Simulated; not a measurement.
# An added Be started as a split pair with a Hf atom in cubic perovskite SrHfO3, 41 atoms, charge 0

All numbers come from an electronic-structure code (PAW, plane waves, no spin–orbit coupling) at the single k point (¼, ¼, ¼) without its symmetry partners. The atoms were relaxed with PBEsol in a fixed cell; other functionals are single points on those atoms unless said otherwise. The valence top and gap of the host come from its small cell on a dense mesh, with the band extrema sought between the mesh points, lined up by the mean potential, PBEsol gap 3.72 eV, HSE06 gap 5.38 eV, r²SCAN gap 4.39 eV.

Cell: a = 8.211 Å, b = 8.211 Å, c = 8.211 Å, α = 90.00°, β = 90.00°, γ = 90.00°.

Nearest atoms after relaxation, from the placed atom (for vacancies from the middle of the vacant sites): O at 1.51 Å, O at 1.55 Å, O at 1.65 Å, Hf at 2.28 Å, Sr at 2.61 Å, O at 2.92 Å, Sr at 2.97 Å, Sr at 3.02 Å.

Chemical potentials μ are those of reference phases of the elements at zero temperature by the same functional (the usual solids, diamond for C, grey Sn, and the molecules H2, N2, O2, F2, Cl2, Br2 and S8).

```
functional  E(defect) − E(host) − Σ nμ + q·E_VBM (eV)  monopole (eV)  alignment (eV)  formation energy at E_F = VBM (eV)  moment (μB)                                wall time, shared host
    PBEsol                                       3.08           0.00            0.00                                3.08  0 (no spin)  2.1 min on 8 threads of Platinum 8259CL (relaxation)
```

(1) Estimate the formation energy and moment that HSE06 gives on these atoms.

HSE06 one-electron levels near the gap (the ten most localised at most), from the host's valence top:

```tsv
level (eV)	spin	filling	atoms sharing it	element of the atom with most weight
-0.29	both	2.00	19.1	spread
-0.21	both	2.00	12.2	O
-0.15	both	2.00	11.2	O
0.00	both	2.00	4.8	O
4.00	both	2.00	5.9	Hf
```

r²SCAN one-electron levels near the gap (the ten most localised at most), from the host's valence top:

```
level (eV)  spin  filling  atoms sharing it  element of the atom with most weight
     -0.30  both     2.00              21.4                                spread
     -0.26  both     2.00              16.9                                spread
     -0.24  both     2.00              18.1                                spread
     -0.13  both     2.00              10.7                                     O
     -0.11  both     2.00              12.1                                     O
      0.08  both     2.00               4.6                                     O
      3.63  both     2.00               6.0                                    Hf
```

All elements are taken at their own reference at once; growth conditions shift these energies, within the limits that competing phases set.

The ideal cubic host may itself distort, and that gain is in these energies.

One k point and a cell of this size can leave errors of several tenths of an eV in such numbers.

Answers

(1) 3.67 eV at E_F = VBM, moment 0 (no spin). r²SCAN gives 3.77 eV.

Hardware for the timed runs behind this: 8 threads of Intel Xeon Platinum 8259CL. The machines were shared, and the program was a development build.
